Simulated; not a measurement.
Theory: DFT PBE, scalar-relativistic, plane waves, PAW. All cells share a 420 eV cutoff and Γ-centred k meshes spaced about 0.3 Å⁻¹ or finer (0.25 for metals, 2π included). No spin polarisation in the final relaxations.

These are static total energies at zero pressure. All come from trial cells, and lower structures may exist.

Question: These unrelaxed guesses for CsSrCd3As3 are each relaxed within their symmetry. Order them by the energy at which they end, lowest first.
A.

Space group P3m1 (No. 156). a = 4.400 Å, b = 4.400 Å, c = 12.900 Å, α = 90.00°, β = 90.00°, γ = 120.00°
```tsv
atom	site	symmetry	x	y	z
Cs	1a	3m.	0.0000	0.0000	0.6120
Sr	1a	3m.	0.0000	0.0000	0.0000
Cd	1c	3m.	0.6667	0.3333	0.8220
Cd	1b	3m.	0.3333	0.6667	0.3570
Cd	1c	3m.	0.6667	0.3333	0.2110
As	1b	3m.	0.3333	0.6667	0.8220
As	1c	3m.	0.6667	0.3333	0.4200
As	1b	3m.	0.3333	0.6667	0.1470
```

B.

Space group P6_3mc (No. 186). a = 4.400 Å, b = 4.400 Å, c = 25.800 Å, α = 90.00°, β = 90.00°, γ = 120.00°
| atom | site | symmetry | x | y | z |
| --- | --- | --- | --- | --- | --- |
| Cs | 2a | 3m. | 0.0000 | 0.0000 | 0.3060 |
| Sr | 2a | 3m. | 0.0000 | 0.0000 | 0.0000 |
| Cd | 2b | 3m. | 0.3333 | 0.6667 | 0.9110 |
| Cd | 2b | 3m. | 0.3333 | 0.6667 | 0.1785 |
| Cd | 2b | 3m. | 0.6667 | 0.3333 | 0.1055 |
| As | 2b | 3m. | 0.6667 | 0.3333 | 0.9110 |
| As | 2b | 3m. | 0.6667 | 0.3333 | 0.2100 |
| As | 2b | 3m. | 0.3333 | 0.6667 | 0.0735 |

Answer: B (ends in P6_3mc, 0 meV/atom), A (ends in P3m1, 28 meV/atom).

Cells relaxed within their symmetry can be saddle points. Some candidate types were left out of the draw beforehand, so a known form may be missing.

Time and hardware: 4 of the runs behind this (PBE cell relaxation; inputs of 8 to 16 atoms) took 2.5 to 16 min of wall time each, on 1 to 4 threads of Arm Neoverse N1. Launch command of the longest: `dft run input.yaml --threads 4 --pin off --max-ram 10240MiB --backend cpu --events-out ev --progress --plain --runs-dir out`. The hosts were shared, and the program was a development build.
